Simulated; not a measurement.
Here is an unrelaxed guess for Si5W.

```
Si W
1.0
     0.00000    3.56541    3.56541
     3.56541    0.00000    3.56541
     3.56541    3.56541    0.00000
Si W
5 1
Cartesian
  4.4568 4.4568 2.6741
  4.4568 2.6741 4.4568
  2.6741 4.4568 4.4568
  2.6741 2.6741 2.6741
  5.3481 5.3481 5.3481
  0.0000 0.0000 0.0000
```

The calculation used DFT PBE, scalar-relativistic, plane waves, PAW. Settings: cutoff 420 eV, Γ-centred mesh 4×4×4 on the computed 6-atom cell, Gaussian smearing of 0.10 eV; no spin polarisation.

Energies over the elements count from the elements' standard structures at the same level, with no fitted energy shifts.

Question: How far from equilibrium is it?

Answer: The pressure is -8.1 GPa (it wants to contract), the largest force is 0.23 eV/Å, and the energy is +0.65 eV/atom against the elements. The shortest distance is 2.52 Å.

Question: How much does it gain on relaxing, and where does it end?

Answer: Relaxing gains under 0.1 eV/atom (the start's value is from the coarse mesh, so the gain is rough) in 8 ionic steps and ends at +0.60 eV/atom on the finer mesh. The symmetry stays F-43m (No. 216). The volume per atom shrinks by 7.4 %, from 15.1 to 14.0 Å³. The shortest distance goes from 2.52 Å (Si–Si) to 2.45 Å (Si–Si). Conventional cell: a = 6.951 Å. Si on a site of symmetry 3m is surrounded by 6 Si at 2.45–2.47 Å, 3 Si at 2.88 Å and 3 W at 2.88 Å; Si on a site of symmetry -43m is surrounded by 12 Si at 2.88 Å and 4 W at 3.01 Å; W is surrounded by 16 Si at 2.88–3.01 Å.

The last run used a 10×10×10 mesh for its 6-atom cell and Gaussian smearing of 0.10 eV. These runs have no spin–orbit coupling, which can matter for W. The relaxation can't lower the symmetry of the start. Symmetry constrained the relaxation, so the result can be a saddle point. Another cell of Si5W relaxed alike, in P-62m, lies 0.36 eV/atom lower, so this cell isn't the stable form at this level.

Wall time of the runs with 6 atoms in the input, where recorded: PBE single point, 3.9 s; PBE cell relaxation (3 runs), 11 s to 3 min each. They ran on one thread of Intel Xeon at 2.5 GHz (Skylake/Cascade Lake). Launch command: `dft run input.yaml --threads 1 --pin off --max-ram 2560MiB --backend cpu --events-out ev --progress --plain --runs-dir out`. The times give a sense of scale, and aren't a controlled comparison. The hosts were shared with other jobs. The program was a development build.
